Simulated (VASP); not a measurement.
# CdS: G0W0 on PBE, by tags set

CdS, F-43m (no. 216), 2 atoms in the cell. PBE, GW; PAW potentials Cd_GW, S_GW (PBE set).

| Tags set | Quasiparticle gap on the mesh (eV) | Gap of the starting point on the mesh (eV) | Quasiparticle gap at the zone centre (eV) | Starting gap at the zone centre (eV) | Correction of the gap between the band edges on the mesh (eV) | Time (s) |
|---|---|---|---|---|---|---|
| defaults | 1.80 | 1.10 | 1.80 | 1.10 | 0.70 | 21 |
| LMAXFOCKAE=-1 | 1.83 | 1.10 | 1.83 | 1.10 | 0.73 | 20 |
| LMAXFOCKAE=0 | 1.84 | 1.10 | 1.84 | 1.10 | 0.74 | 19 |
| LMAXFOCKAE=2 | 1.80 | 1.10 | 1.80 | 1.10 | 0.70 | 19 |
| NMAXFOCKAE=2 | 1.79 | 1.10 | 1.79 | 1.10 | 0.69 | 24 |
| NMAXFOCKAE=2 QMAXFOCKAE=4 8 | 1.85 | 1.10 | 1.85 | 1.10 | 0.75 | 24 |
| LMAXFOCK=2 | 1.77 | 1.10 | 1.77 | 1.10 | 0.67 | 18 |
| LASPH=False | 1.80 | 1.10 | 1.80 | 1.10 | 0.70 | 17 |

Limits: the gaps are those between levels on the mesh, so a band edge that lies off it isn't seen; an odd mesh misses the points of the zone boundary, where band edges often lie.

## Input of the first row

INCAR.step1:
```
  PREC = Accurate
  ENCUT = 300
  ISMEAR = 0
  SIGMA = 0.05
  LASPH = True
  LREAL = False
  GGA = PE
  ALGO = Normal
  EDIFF = 1E-8
  NELM = 150
  LWAVE = True
  LCHARG = False
  KPAR = 4
```

INCAR.step2, as INCAR.step1 but for:
```
- ALGO = Normal
- NELM = 150
+ ALGO = Exact
+ NELM = 1
+ ISTART = 1
+ NBANDS = 236
+ LOPTICS = True
```

INCAR.step3:
```
  PREC = Accurate
  ENCUT = 300
  ISMEAR = 0
  SIGMA = 0.05
  LASPH = True
  LREAL = False
  GGA = PE
  ALGO = EVGW0
  NBANDS = 236
  NBANDSGW = 13
  ENCUTGW = 160
  NOMEGA = 96
  PRECFOCK = Fast
  ISTART = 1
  LWAVE = False
  LCHARG = False
  NELMGW = 1
  OMEGAMAX = 20
  KPAR = 4
```

KPOINTS:
```
k-points
0
Gamma
  3 3 3
```

POSCAR:
```
CdS
1.0
    0.0000000000      2.9165000000      2.9165000000
    2.9165000000      0.0000000000      2.9165000000
    2.9165000000      2.9165000000      0.0000000000
Cd S
1 1
Direct
    0.0000000000      0.0000000000      0.0000000000
    0.7500000000      0.7500000000      0.7500000000
```

Commands (each step's output is kept before the next begins):
```
cat potpaw_PBE.64/Cd_GW/POTCAR potpaw_PBE.64/S_GW/POTCAR > POTCAR
cp INCAR.step1 INCAR
mpirun -np 4 vasp_std > vasp.out
cp INCAR.step2 INCAR
mpirun -np 4 vasp_std > vasp.out
cp INCAR.step3 INCAR
mpirun -np 4 vasp_std > vasp.out
```

Changes of the last row against the first:
```
(all steps)
- LASPH = True
+ LASPH = False
```

VASP 6.6.1 took 21 s on 4 cores (Intel Xeon Platinum 8488C (Sapphire Rapids)), a shared host.
